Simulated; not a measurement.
Calculated with an electronic-structure code: SrIr$_{2}$, settings compared

The command:

```bash
dft run input.yaml --threads 1 --pin off --max-ram 2560MiB --backend cpu --events-out ev --progress --plain --runs-dir out
```

input.yaml:

```yaml
crystal:
  lattice:
    - [0.0, 3.914095, 3.914095]
    - [3.914095, 0.0, 3.914095]
    - [3.914095, 3.914095, 0.0]
  atoms:
    - { symbol: Ir, position: [0.625, 0.625, 0.625] }
    - { symbol: Ir, position: [0.125, 0.625, 0.625] }
    - { symbol: Ir, position: [0.625, 0.625, 0.125] }
    - { symbol: Ir, position: [0.625, 0.125, 0.625] }
    - { symbol: Sr, position: [0.0, 0.0, 0.0] }
    - { symbol: Sr, position: [0.25, 0.25, 0.25] }
  symmetry: { tolerance: 0.0003 }
kpoints:
  mp_grid: { grid: [4, 4, 4], shift: [0, 0, 0] }
magnetization:
  spin_polarized: false
scf:
  occupations: { method: fermi_dirac, width: 0.1151 }
hamiltonian:
  pseudopotentials: { kind: paw }
  xc: pbe
basis:
  ecutwfc: 420
output:
  forces: true
  stress: true
  eigenvalues: true
  write_density: true
  write_potential: true
  elf: true
  volumetric_format: npy
relax:
  max_steps: 40
  cell: {}
```

Origin of the cell: a known structure type with other elements, at an estimated volume, so it need not be a known compound.

Output of this run (shortened):

```
Pseudopotentials: kind: paw
Pseudopotential: Ir, paw, valence charge 17, recommended cutoff 420 eV (normal), Ir.paw
Pseudopotential: Sr, paw, valence charge 10, recommended cutoff 420 eV (normal), Sr.paw
Functional definition: PBE
  exchange = pbe_x(kappa = kappa, mu = beta*pi^2/3)
  correlation = pbe_c(beta = beta)
Crystal: 6 atoms, lattice volume = 119.929 Å³
Basis set: ecut = 420 eV, 2397 PW (Γ), exchange–correlation on 80×80×80 points (8 copies of the dense FFT grid, shifted against one another)
Bands: 53, of which v1, the nominal top of the filled ones, is band 44 counted from 1 (43 counted from 0)
Symmetry: 48 space group operations
Space group: Fd-3m (ITA 227), of the structure as read, at distance tolerance 1.5e-3 Å
k-points: 8 of 64
[… 4 lines left out …]
Initial density: superposition of atomic densities (neutral atoms: chi_scale 0, normalization atom), corrected by the library's trained network
Functional: x = pbe(κ = 0.804, μ = 0.219515), c = pbe(β = 0.066725)
SCF iter   1: F=—  HF=-54831.236371 eV  Δρ=3.70e-3  dr2=7.11e-3
SCF iter   2: F=—  HF=-54831.242218 eV  Δρ=2.29e-3  dr2=4.89e-3
SCF iter   3: F=—  HF=-54831.241776 eV  Δρ=5.42e-4  dr2=1.97e-4
SCF iter   4: F=—  HF=-54831.241770 eV  Δρ=1.36e-4  dr2=1.92e-5
SCF iter   5: F=—  HF=-54831.241781 eV  Δρ=3.81e-5  dr2=3.63e-6
SCF iter   6: F=—  HF=-54831.241781 eV  Δρ=2.15e-5  dr2=1.58e-6
SCF iter   7: F=—  HF=-54831.241781 eV  Δρ=1.01e-5  dr2=3.75e-7
SCF iter   8: F=-54831.241781 eV  HF=-54831.241781 eV  Δρ=2.89e-6  dr2=3.13e-8
relax step   1: F+E_penalty+E_count = -54831.241781 eV  Δ(F+E_penalty+E_count) = +0.000e0 eV  max|allowed force component| = 1.542e-18 eV/Å  Δτ_max = 0.0000 Å  P = -4.087 GPa  Ω = 119.929 Å³ […]
relax step   2: F+E_penalty+E_count = -54831.158696 eV  Δ(F+E_penalty+E_count) = +8.308e-2 eV  max|allowed force component| = 9.734e-18 eV/Å  Δτ_max = 0.0000 Å  P = +8.022 GPa  Ω = 110.867 Å³ […]
relax step   3: F+E_penalty+E_count = -54831.288663 eV  Δ(F+E_penalty+E_count) = -4.688e-2 eV  max|allowed force component| = 2.082e-17 eV/Å  Δτ_max = 0.0000 Å  P = -0.402 GPa  Ω = 116.709 Å³ […]
relax step   4: F+E_penalty+E_count = -54831.289144 eV  Δ(F+E_penalty+E_count) = -4.811e-4 eV  max|allowed force component| = 1.532e-17 eV/Å  Δτ_max = 0.0000 Å  P = -0.004 GPa  Ω = 116.392 Å³ […]
relax step   5: F+E_penalty+E_count = -54831.288298 eV  Δ(F+E_penalty+E_count) = +8.453e-4 eV  max|allowed force component| = 2.804e-17 eV/Å  Δτ_max = 0.0000 Å  P = +0.004 GPa  Ω = 116.392 Å³  stress off target by 3.79e-3 GPa […]
SCF 5 converged in 8 iterations: F = -54831.288298 eV  dr2 = 1.99e-15
basis re-selected at this cell: Δ(F+E_penalty+E_count) = +8.453e-4 eV, ΔP = +0.008 GPa vs the last step (what re-selecting the basis moved, of the pressure what is left beyond the Pulay corre […]
SCF converged after 8 iterations
Free energy (F): -54831.288298 eV
Harris-Foulkes:  -54831.288298 eV  (|F-HF|=2.18e-11)
Internal energy: -54831.037516 eV  (E = F + TS)
E sigma→0 (E₀):  -54831.162907 eV
Entropy (-TS):   -0.250782 eV (-41.797 meV/atom)
Fermi energy:    16.606927 eV
--- Per-component energies (eV) ---
  E_band       = -861.118521
  E_kinetic    = 2983.061819
  E_local      = -7798.774027  (includes V_loc(G=0)·N_el)
  E_nonlocal   = 700.492036
  E_hartree    = 2894.226223
  E_xc         = -1418.265235
  E_vxc        = -1523.975980  (∫ρ·V_xc dr)
  E_paw        = -42283.751801  (= ΣΔE_a)
  E_vpaw       = -1010.375042  (= ΣTr[D̂ρ^β])
  E_aug_tail   = 0.000227  (compensation charges beyond the density's cutoff)
  E_ewald      = -9908.026756
  E_smearing   = -0.250782  (= −TS)
  Σ components = -54831.288298   (vs F -54831.288298, Δ=0.00e0)
--- Forces (eV/Å), atoms counted from 1 ---
  atom   1  Ir    -0.000000    -0.000000     0.000000
  atom   2  Ir    -0.000000    -0.000000     0.000000
  atom   3  Ir    -0.000000     0.000000    -0.000000
  atom   4  Ir    -0.000000     0.000000     0.000000
  atom   5  Sr     0.000000     0.000000     0.000000
  atom   6  Sr    -0.000000    -0.000000    -0.000000
  max |Σ_I F_I| component: 6.94e-18 eV/Å
--- Stress (GPa, compression-positive) ---
        0.003793       0.000000       0.000000
        0.000000       0.003793       0.000000
        0.000000       0.000000       0.003793
  P = ⅓ Tr σ = 0.0038 GPa (0.038 kbar)
--- Relaxed structure (4 steps of the walk, 3 accepted, 1 SCFs on fresh bases) ---
  F+E_penalty+E_count = -54831.288298 eV   max|allowed force component| = 2.804e-17 eV/Å   (the final SCF, on the basis selected at the relaxed cell)
  cell:  # Å, volume = 116.3916 Å³
    - [0.0, 3.875228, 3.875228]
    - [3.875228, 0.0, 3.875228]
    - [3.875228, 3.875228, 0.0]
  atoms:
    - { symbol: Ir, position: [0.625000, 0.625000, 0.625000] }
    - { symbol: Ir, position: [0.125, 0.625000, 0.625000] }
    - { symbol: Ir, position: [0.625000, 0.625, 0.125000] }
    - { symbol: Ir, position: [0.625000, 0.125000, 0.625] }
    - { symbol: Sr, position: [0.0, 0.0, 0.0] }
    - { symbol: Sr, position: [0.250000, 0.25, 0.250000] }
```

The same input was run again with these changes:

1. `scf.algorithm` default → direct_min; `hamiltonian.hubbard` default → { sites: [{ species: Ir, l: d, u_eff: 4.0 }], double_counting: fll }; `hamiltonian.dispersion` default → d4
2. `scf.occupations.method` fermi_dirac → methfessel_paxton; `scf.occupations.width` 0.1151 → 0.001; `scf.mixing.algorithm` default → msr1; `scf.mixing.beta` default → 0.7; `scf.mixing.ndim` default → 4
3. `relax.f_tol` default → 0.02; `relax.max_displacement` default → 0.1
4. `magnetization` { spin_polarized: false } → { spin_polarized: true } (starts: ferro); `hamiltonian.xc` pbe → pbesol; `scf.eigensolver.kind` default → davidson; typed moments: Ir1 1, Ir2 3, Ir3 1, Ir4 1, Sr5 1, Sr6 3

```
 run        end  SCF iterations  volume (Å³/atom)  max force component (eV/Å)  moment (μB)  ΔE(σ→0) (meV/atom)
base  converged              37             19.40                       0.000            –                   0
   1  converged              28             18.76                       0.000            –                   –
   2  converged              31             19.36                       0.000            –                0.69
   3  converged              37             19.39                       0.000            –               -0.01
   4  converged              60             18.61                       0.000         0.00                   –
```

Energies are compared only where functional, datasets, charge and starting cell are the same.

Caveats of the base run: no moments, though an odd count or open d shells may carry them; no spin-orbit coupling, though heavy elements are present; the k mesh is coarse if the cell is a metal; the relaxation held the start's symmetry, so the end may be a saddle point.

Run 4: a starting moment was lost.

Time of the base run: 8.6 s on 1 thread of Intel(R) Xeon(R) 6975P-C (Granite Rapids), on a shared host, peak memory 0.47 GiB, from the program's own first density.
